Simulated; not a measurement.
**Zn4O polymorphs, one row open**

Level of theory: DFT PBE, scalar-relativistic, plane waves, PAW. All cells share a 420 eV cutoff and Γ-centred k meshes spaced about 0.3 Å⁻¹ or finer (0.25 for metals, 2π included). No spin polarisation.

These are static total energies at zero pressure. Rows are sorted by volume; energies count from the lowest form computed. Coordination counts Zn atoms around O (those within 1.25 times the shortest such distance or 1.15 times the sum of covalent radii, 1.27 where that leaves under three).

```
row   form    source  atoms  coordination  V (Å³/atom)  gap on mesh (eV)  ΔE (meV/atom)
  1  P-3m1  invented      5           O 6         13.5                 0             28
  2   R-3m  invented      5           O 6         13.6                 0             14
  3  I-42m  invented      5           O 4         14.3                 0              ?
  4   P3m1  invented      5           O 4         14.5                 0              0
  5  P-43m  invented      5           O 4         14.5                 0             81
```

The cell of row 3:

```xyz
5
Lattice="-2.0302 2.0302 4.3480 2.0302 -2.0302 4.3480 2.0302 2.0302 -4.3480" Properties=species:S:1:pos:R:3 pbc="T T T"
Zn    0.9261    0.9261    3.0780
Zn    0.9261   -0.9261    5.6180
Zn    1.1041    1.1041   -1.2700
Zn   -0.9261    0.9261    5.6180
O     0.0000    0.0000    0.0000
```

Task: Estimate the missing energy, and say where the row ranks.

Result: 45 meV/atom, which puts it above row 1 and below row 5. Counting Zn atoms around O, row 3 and the lowest form (row 4) both have O 4.

An observed structure of this formula, if there is one, may be missing.

For metals, differences of a few meV/atom aren't resolved. Cells relaxed within their symmetry can be saddle points. Some candidate types were left out of the draw beforehand, so a known form may be missing.

Oxygen coordination alone does not set the energy order. The fourfold forms include both the lowest and the highest energies, with the two sixfold forms in between, and row 3 lies 45 meV/atom above a form with the same O 4 count. Density does not decide it either, since rows 4 and 5 share a volume of 14.5 Å³/atom yet differ by 81 meV/atom.

What separates the fourfold forms is probably how the OZn4 tetrahedra pack and how well the zinc atoms bond to each other between them. In row 3 the shortest Zn–Zn contacts link neighbouring tetrahedra and are close to those in elemental zinc. The absence of a gap fits this picture: oxygen can accept only a minority of the Zn 4s electrons, and the rest stay in delocalised metal–metal states, while the filled 3d shell contributes little to bonding.

The ranking compares polymorphs only and does not show that any of them would survive separation into zinc metal and ZnO, the expected outcome for so zinc-rich a composition.

Time and hardware: 11 of the runs behind this (1 unconverged or failed) lasted 6.7 s to 6.6 min of wall time each (median 33 s), on 1 to 3 threads of Intel Xeon 6975P-C (Granite Rapids). Of these: PBE cell relaxation (9 runs, 5 atoms), 6.7 to 90 s each on one thread; PBE phonon run, 6.6 min on 3 threads. Launch command of the longest: `dft run input.yaml --threads 3 --pin off --max-ram 7680MiB --backend cpu --events-out ev --progress --plain --runs-dir out`. The times give a sense of scale, and aren't a controlled comparison. The hosts were shared, and the program was a development build.
